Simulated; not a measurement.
CaCl₂, 3R-MoS2 type, relaxed with r2SCAN+rVV10, was run in a plane-wave code under altered settings. All numbers are computed, without spin polarisation but where a row says otherwise.

```
Ca Cl
1.0
     1.94189    1.12115    6.21490
    -1.94189    1.12115    6.21490
     0.00000   -2.24230    6.21490
Ca Cl
1 2
Direct
  0.00005 0.00005 0.00005
  0.41975 0.41975 0.41975
  0.24687 0.24687 0.24687
```

The base run's other keys:
```yaml
kpoints:
  mp_grid: { grid: [4, 4, 4] }
hamiltonian:
  xc: hse06
scf:
  occupations: { method: fixed }
  n_extra_bands: 4
```

It takes 14 iterations with 1605 plane waves at 420 eV and 13 k points, and leaves a mean stress of +1.03 GPa. The gap over this mesh is 5.724 eV.

Outcomes, with energy and stress as changes against the base:
```csv
setting,outcome,ΔF (meV/atom),Δ mean stress (GPa),gap on the mesh (eV),iterations
"PBE hybrid, exx coeff 0.05, omega 0.5 1/Å",converged,–,+0.3,4.468,10
"PBE hybrid, exx coeff 0.75, unscreened",converged,–,-1.0,10.839,19
scf.exx.singularity: none,converged,-0.5,0.0,5.724,15
"PBE hybrid, exx coeff 0.05, unscreened",converged,–,+0.3,4.743,10
scf.max_iter: 2,not converged,–,–,–,4
scf.mixing.preconditioner: resta,converged,0.0,0.0,5.724,12
```
A dash marks a value that wasn't obtained or can't be compared. Stress is positive in compression.

- PBE hybrid, exx coeff 0.05, omega 0.5 1/Å. That is 5 % exact exchange, screened with ω = 0.5 1/Å, against HSE06's 25 % screened at 0.208 1/Å. The mean stress moves by +0.3 GPa and the gap on the mesh by -1.257 eV (to 4.468). Totals of different functionals aren't comparable.
- PBE hybrid, exx coeff 0.75, unscreened. That is 75 % exact exchange, at all ranges, against HSE06's 25 % screened at 0.208 1/Å. The mean stress moves by -1.0 GPa and the gap on the mesh by +5.114 eV (to 10.839). Totals of different functionals aren't comparable.
- PBE hybrid, exx coeff 0.05, unscreened. That is 5 % exact exchange, at all ranges, against HSE06's 25 % screened at 0.208 1/Å. The mean stress moves by +0.3 GPa and the gap on the mesh by -0.982 eV (to 4.743). Totals of different functionals aren't comparable.
- scf.max_iter: 2. The calculation stopped without meeting its thresholds. It stopped after 4 iterations; the base needs 14. Nothing that it printed is a property of the solid. Error: did not converge after 2 iterations: dr2 = 3.21e-3 (threshold 1.00e-7), under the density mixer `msr1`, which `scf.mixing.algorithm: auto` chose by the deck's other keys (type `scf.mixing.algorithm: msr1` to keep it); this is the SCF of exchange-loop cycle 1 […]

Within 1 meV an atom, 0.1 GPa and 0.005 eV of the base stay: scf.exx.singularity: none; scf.mixing.preconditioner: resta.

The program warns that its thresholds are loose for a hybrid's stress.

The meshes of the hybrids are coarse, so their gaps aren't converged to the digits shown.

Cost: 7 timed runs behind this (inputs of 3 atoms; 1 unconverged or failed) lasted 7.8 to 42 s of wall time each (median 33 s), on 4 threads (processor not recorded). Of these: HSE06 single point, 36 s. Launch command: `dft run input.yaml --threads 4 --pin off --max-ram 3686MiB --backend cpu --events-out ev --progress --plain --runs-dir out`. The program was a development build.
